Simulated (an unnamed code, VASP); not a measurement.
# Si31O64 (V_Si): VASP beside the unnamed code, part 2 of 3

Wanted: the spread between two codes on one cell, functional and k mesh. The cell is taken from a series of runs on this material, whose earlier steps may have relaxed, scaled, displaced or heated it; both programs get it as it stands.

VASP 6.6.1 and the unnamed code.

So far. Step 4 (Differences): The forces differ by 21 meV/Å r.m.s., which is 37.6 % of the r.m.s. force of 0.056 eV/Å (both taken over all components). A gap on the mesh is an upper bound, since the band edges may lie between its points.

**6. VASP: single point, PBEsol, pair 2**

Level of this step: PBEsol, spin-polarised from a ferromagnetic start; plane waves and PAW (Si, O) (VASP).

The same cell, functional, mesh and smearing now go to VASP, with its own data sets.

The input, INCAR:

```
SYSTEM = Si31O64
PREC = Accurate
ENCUT = 520
EDIFF = 1E-06
NELM = 200
ISMEAR = -1
SIGMA = 0.01
LREAL = Auto
ALGO = Normal
GGA = PS
NBANDS = 320
ISPIN = 2
MAGMOM = -0 0 0 -0 0 -0 -0 -0 -0 -0 -0 0 -0 -0 0 -0 -0 -0 -0 -0 -0 -0 -0 -0 0 -0 -0 0 0 -0 0 -0 -0 -0 -0 -0 0 -0 -0 -0 0 -0 0.01 0 0.16 0.01 0.36 0.09 -0.01 0.01 -0 -0 -0 0.02 0.02 0.01 0 0.03 -0.01 -0 -0 0.03 0.02 0.01 0 0.01 0 0.02 0.02 0 0 0.09 -0 0.02 0.01 0 0 0 0 0 -0 0.19 0 0.08 -0 0.37 0.01 0.11 -0 -0 -0 0 -0 0 -0
LORBIT = 11
LWAVE = .FALSE.
LCHARG = .FALSE.
ISIF = 2
ISYM = 0
NUPDOWN = 2
LASPH = .TRUE.
GGA_COMPAT = .FALSE.
NCORE = 2
```

The input, POSCAR:

```
Si31O64
1.0
    0.0000000000      8.3695907132      5.3368094992
    8.3695907132      0.0000000000      5.3368094992
    8.3695907132      8.3695907132      0.0000000000
Si O
31 64
Direct
    0.9997587156      0.9997893962      0.0004140858
    0.2508293254      0.2492760232      0.2494883762
[... 1 atom line left out ...]
    0.3758889402      0.3767251728      0.3734376119
[... 1 atom line left out ...]
    0.2525077335      0.2578206777      0.7443337644
[... 1 atom line left out ...]
    0.3777245929      0.3771833203      0.8708385166
[... 1 atom line left out ...]
    0.2495753471      0.7496483048      0.2517600462
[... 1 atom line left out ...]
    0.3789671304      0.8710060052      0.3755805918
[... 2 atom lines left out ...]
    0.1296049052      0.6204018750      0.6245482278
[... 2 atom lines left out ...]
    0.7500047126      0.2492470090      0.2514793557
[... 1 atom line left out ...]
    0.8767813202      0.3719828600      0.3769637866
[... 2 atom lines left out ...]
    0.6270480437      0.1237904000      0.6254119878
[... 2 atom lines left out ...]
    0.7414848218      0.7475427067      0.2559099291
    0.6215614157      0.6231450526      0.1275385902
[... 2 atom lines left out ...]
    0.6228450256      0.6220003863      0.6266039345
[... 10 atom lines left out ...]
    0.2513593103      0.2500295047      0.9023746522
[... 1 atom line left out ...]
    0.2494633815      0.2499619120      0.5961758074
    0.0264213720      0.2208470919      0.8762844485
    0.2620808577      0.4670712429      0.6359214177
    0.2208407352      0.0279742249      0.8757801400
    0.4672888991      0.2570602736      0.6309698009
    0.9988432174      0.5002168699      0.1536400004
    0.2499045337      0.7500572383      0.4030429605
[... 4 atom lines left out ...]
    0.2216773281      0.5284246676      0.3751756583
    0.4710768977      0.7777053252      0.1256339068
    0.9961942272      0.5006377629      0.6538704389
[... 1 atom line left out ...]
    0.9971419555      0.5000604824      0.8492340520
    0.2501653528      0.7497531457      0.5976637735
[... 2 atom lines left out ...]
    0.2208654986      0.5282908674      0.8768044247
    0.4713527472      0.7792966193      0.6260661247
    0.4996597479      0.0024284756      0.1512838145
    0.7527737201      0.2470602058      0.4033663504
[... 2 atom lines left out ...]
    0.5286028906      0.2218861336      0.3746987645
    0.7771810688      0.4710855113      0.1254963889
[... 2 atom lines left out ...]
    0.4999178374      0.9999993439      0.6533139197
[... 2 atom lines left out ...]
    0.7487515199      0.2506611256      0.5975499256
    0.5286134301      0.2209330323      0.8758486368
    0.7788593811      0.4708950297      0.6255386224
[... 2 atom lines left out ...]
    0.4988696369      0.5003441497      0.1483855403
    0.7491087686      0.7482432062      0.4044050642
    0.4996362610      0.4985229431      0.3415853420
    0.7486970084      0.7490455977      0.0978728132
    0.5313353645      0.7373829187      0.3653177078
    0.7785511318      0.9732314451      0.1243415534
    0.7419943083      0.5308656813      0.3574381502
    0.9711703525      0.7785337648      0.1257166434
    0.5021237643      0.4992402062      0.6571946834
[... 1 atom line left out ...]
    0.4996303495      0.5001541766      0.8506685098
[... 4 atom lines left out ...]
    0.9726568672      0.7768494448      0.6253522759
```

The input, KPOINTS:

```
Points of the shifted mesh
1
Reciprocal
 0.2500000000  0.2500000000  0.2500000000 1
```

Potentials, in the order of the species: Si and O (PBE family, release 64).

Command:

```sh
$ mpirun -np 8 vasp_std
```

Numbers of over 12 decimals in the logs are rounded to 6 here.

Log:

```text
[banner, memory and clock lines left out]
running    8 mpi-ranks, on    1 nodes
[...]
[... a notice as in an earlier step ...]

 LDA part: xc-table for (Slater+PW92), standard interpolation
 POSCAR, INCAR and KPOINTS ok, starting setup
[...]
entering main loop
       N       E                     dE             d eps       ncg     rms          rms(c)
DAV:   1     0.283149559042E+04    0.28315E+04   -0.28519E+05  1280   0.156E+03
DAV:   2    -0.646995825608E+03   -0.34785E+04   -0.34074E+04  1496   0.349E+02
DAV:   3    -0.823973036886E+03   -0.17698E+03   -0.17547E+03  1536   0.804E+01
DAV:   4    -0.826366667490E+03   -0.23936E+01   -0.23827E+01  1504   0.101E+01
[...]
DAV:  24    -0.763324705512E+03   -0.43869E-05   -0.75518E-05  1480   0.155E-02    0.257E-02
DAV:  25    -0.763324704821E+03    0.69079E-06   -0.15587E-05  1360   0.732E-03    0.132E-02
DAV:  26    -0.763324704840E+03   -0.19325E-07   -0.41556E-06   896   0.377E-03
   1 F= -.76332470E+03 E0= -.76332467E+03  d E =-.669189E-04  mag=     2.0000
```

OUTCAR, selected parts (step 6):

```text
  Total       17.4673472     19.7233985     24.3759765      3.5033390      0.9733182      1.3735018
  in kB       37.4297905     42.2641554     52.2339017      7.5071070      2.0856686      2.9431993
  external PRESSURE =      43.9759492 kB  Pullay stress =       0.0000000 kB

 POSITION                                       TOTAL-FORCE (eV/Angst)
 -----------------------------------------------------------------------------------
      8.37129      8.37104     10.67121        -0.061181      0.042685     -0.038121
      4.17445      4.18745      2.66897         0.004690     -0.019267     -0.014985
      2.08871      2.09314      1.34018        -0.027375     -0.048783      0.046284
      6.27856      6.27156      4.01656         0.042870      0.207469      0.114679
     12.53632      4.19989      5.33372         0.033572     -0.011126      0.006399
      8.38762      8.34316      2.72353        -0.456049      0.374330      0.438867
      6.27637      6.27692      1.33348         0.037550      0.068272      0.055856
     10.44543     10.44996      4.02880        -0.071280      0.010482      0.021431
     12.54617     16.72734      8.00056         0.199951      0.056353     -0.058040
      8.38138      4.19597      5.33267         0.029553      0.031067      0.022638
[...]
9.22915      7.50462      6.77091         0.009442      0.045696      0.029433
      9.18624      7.55684      9.34893         0.073851     -0.047535      0.030581
      7.43474      9.20180      6.79301         0.300910      0.050153      0.155492
[...]
-----------------------------------------------------------------------------------
    total drift:                               -0.010900      0.003570     -0.007175

  FREE ENERGIE OF THE ION-ELECTRON SYSTEM (eV)
  ---------------------------------------------------
  free  energy   TOTEN  =      -763.3247048402 eV

  energy  without entropy=     -763.3246379214  energy(sigma->0) =     -763.32467138

 magnetization (x)
# of ion       s       p       d       tot
------------------------------------------
    1       -0.000   0.000   0.000  -0.000
    2        0.000   0.000   0.000   0.000
    3       -0.000   0.000   0.000   0.000
    4       -0.001  -0.002   0.000  -0.003
    5        0.000   0.000   0.000   0.000
    6       -0.003  -0.003   0.000  -0.005
    7       -0.000  -0.000   0.000  -0.000
    8       -0.001  -0.001   0.000  -0.002
    9       -0.001  -0.001   0.000  -0.001
   10       -0.000  -0.000   0.000  -0.000
   11       -0.000  -0.001   0.000  -0.001
   12        0.000   0.001   0.000   0.001
   13       -0.000   0.000   0.000  -0.000
[...]
--------------------------------------------------
tot          0.022   1.689   0.000   1.710

[... 2 parts as in an earlier step ...]

[... 1 further part left out ...]
[key lines of the parts left out:]
E-fermi :   7.5317
```

The run ends at a pressure of 4.40 GPa, with forces up to 0.96 eV/Å.

**7. Comparison**

What differs besides the data sets and the points named for the pairs above, as far as they apply: VASP starts from the moments at which the unnamed code ended; site moments are counted in spheres of each program's own size. Total energies have different zeros and are not compared.

Compared:

| quantity | unnamed code | VASP | difference |
| --- | --- | --- | --- |
| total moment, fixed by the input (μB) | 2.00 | 2.00 | 0.00 |
| moment on O86 (μB) | 0.37 | 0.38 | -0.02 |
| moment on O47 (μB) | 0.36 | 0.38 | -0.02 |
| moment on O82 (μB) | 0.19 | 0.20 | -0.01 |
| moment on O45 (μB) | 0.16 | 0.17 | -0.01 |
| moment on O88 (μB) | 0.11 | 0.12 | -0.01 |
| moment on O48 (μB) | 0.09 | 0.09 | 0.00 |
| moment on O72 (μB) | 0.09 | 0.09 | 0.00 |
| moment on O84 (μB) | 0.08 | 0.09 | 0.00 |

Forces on 10 of the 95 atoms, those with the largest forces and the largest differences (eV/Å; atoms numbered as in POSCAR):

| atom | unnamed code x, y, z | VASP x, y, z |
| --- | --- | --- |
| Si6 | -0.434, 0.355, 0.457 | -0.456, 0.374, 0.439 |
| Si20 | 0.473, -0.688, -0.034 | 0.445, -0.667, -0.045 |
| Si23 | 0.360, -0.583, 0.015 | 0.336, -0.564, 0.024 |
| Si26 | -0.488, 0.285, -0.764 | -0.512, 0.306, -0.748 |
| Si30 | -0.090, -0.084, -0.003 | -0.066, -0.063, 0.057 |
| O48 | -0.344, 0.064, 0.241 | -0.365, 0.046, 0.240 |
| O72 | -0.333, 0.044, -0.220 | -0.358, 0.023, -0.224 |
| O82 | 0.218, 0.061, 0.029 | 0.294, 0.137, 0.030 |
| O83 | -0.124, -0.221, 0.236 | -0.096, -0.197, 0.233 |
| O88 | -0.017, -0.193, -0.136 | -0.097, -0.266, -0.137 |

The forces differ by 20 meV/Å r.m.s., which is 15.4 % of the r.m.s. force of 0.132 eV/Å (both taken over all components).

**8. The unnamed code: single point, PBEsol, pair 3**

With cell and atoms fixed, the geometry can't cause a difference; cores, projectors, grids and the points listed under the comparison can.

The cell is taken from a series of runs on this material, whose earlier steps may have relaxed, scaled, displaced or heated it; both programs get it as it stands.

The input, input.yaml:

```yaml
crystal:
  checkpoint: "../qm1_M1.relax.run"
  host: checkpoint
total_charge: -1
basis:
  ecutwfc: 420
  xc_grid: 2
hamiltonian:
  xc: pbesol
  pseudopotentials: { kind: paw, paw: { folder: soft_1 }, xc_functional: pbe }
kpoints:
  mp_grid: { grid: [1, 1, 1], shift: [0.25, 0.25, 0.25] }
magnetization:
  spin_polarized: true
  initial_magnetization: 1
  spin_locking: { lock_magnetization: hard }
scf:
  occupations: { method: fermi_dirac, width: 0.01 }
  max_iter: 80
output:
  forces: true
  eigenvalues: true
  charged_corrections:
    epsilon: [3.41, 3.41, 3.58]
    static_epsilon: [11.6, 11.6, 9.01]
    defect_position: [0.5, 0.5, 0.5]
checkpoint:
  write: "../qm1_M1.pbesol.run"
  compress: false
  write_wavefunctions: false
  write_every: 100000
```

Command:

```sh
$ dft run input.yaml --threads 4 --pin off --max-ram 15073MiB --backend cpu --events-out ev --progress --plain --runs-dir out
```

Log:

```text
[...]
Crystal: 95 atoms, lattice volume = 747.688 Å³
Basis set: ecut = 420 eV, 14657 PW (Γ), exchange–correlation on 144×144×160 points (8 copies of the dense FFT grid, shifted against one another)
Bands: 350, of which v1, the nominal top of the filled ones, is band 255 counted from 1 (254 counted from 0)
Symmetry: 1 space group operations
[...]
k-points: 1
[...]
Starting moments: Σ|m| = 1.26491 μB on 4 of 95 sites
[...]
F Makov-Payne    = n/a  (the rows are of the electrons' constant alone; dft place-levels tells what screens the charge)
  no potential alignment in this run, which stands beside a crystal: run the host's input off dft write-host-input, and read the two finished runs by dft place-levels (neither reads a slab, a wire or a sheet, whose cell leaves a vacuum)
--- Band table (eV) ---
  k-point 0 ↑: bands = [... 251 lower, 9.5576, 9.5972, 9.6923, 9.7642, 10.0855, 15.9521, 17.0317, 17.2929, ... 91 higher]
  k-point 0 ↓: bands = [... 251 lower, 9.6844, 9.7767, 9.8927, 9.9920, 10.1779, 15.9590, 17.0333, 17.2962, ... 91 higher]
```

Elapsed: 83 s, on 4 threads of Arm Neoverse V2, shared host; peak memory 2.8 GiB.

(Continued in part 3 of 3.)

[Lines on the potential files, build, host, timing and source positions are cut from VASP's logs without a mark.]

[Logs are printed without paths, hosts, clocks, repeated set-up lines and the standing remarks that a program may print on its own settings, such as how far it seeks lower states.]

[Hosts, paths, dates, database ids (printed as entryN), source tags and the programs' standing remarks are cut or masked in the printed files.]

[VASP runs that did not converge can be left out without a line of their own.]
